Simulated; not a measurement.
**Mg3CdTe2: from a trial structure to a relaxed crystal**

Theory: DFT PBE, scalar-relativistic, plane waves, PAW. Cutoff 420 eV, Γ-centred k mesh, Gaussian smearing, no spin polarisation in the final step.

A relaxed cell is given with its space group left out.

```
Mg Cd Te
1.0
     7.22981    0.00000    0.00000
    -3.61490    6.26120    0.00000
     0.00000    0.00000    4.12958
Mg Cd Te
3 1 2
Direct
  0.50000 0.00000 0.50000
  0.50000 0.50000 0.50000
  0.00000 0.50000 0.50000
  0.00000 0.00000 0.00000
  0.33333 0.66667 0.00000
  0.66667 0.33333 0.00000
```

The zero of energy is the elements' standard structures at the same level; no fitted shifts are applied.

**Question.** What space group does it have?

**Answer.** P6/mmm (No. 191). Conventional cell: a = 7.230 Å, c = 4.130 Å. Mg has 4 Te at 2.94 Å; Cd has 2 Cd at 4.13 Å, 12 Mg at 4.16 Å and 6 Te at 4.17 Å; Te has 6 Mg at 2.94 Å.

**Question.** What is its formation energy per atom?

**Answer.** -0.23 eV/atom.

**Question.** Is it a metal?

**Answer.** Yes, bands cross the Fermi level on the 6×6×10 mesh.

The final run used a 6×6×10 mesh on its 6-atom cell and 0.10 eV smearing. The k mesh leaves about 4 meV/atom of noise in metals. Weakly bound directions are ill-defined at this level, which has no dispersion term. Spin–orbit coupling is left out. The cell came from a trial start, so Mg3CdTe2 may not exist in this structure.

Cost: 3 runs of about 1.9 core-minutes in all, on Arm Neoverse V2 (shared hosts).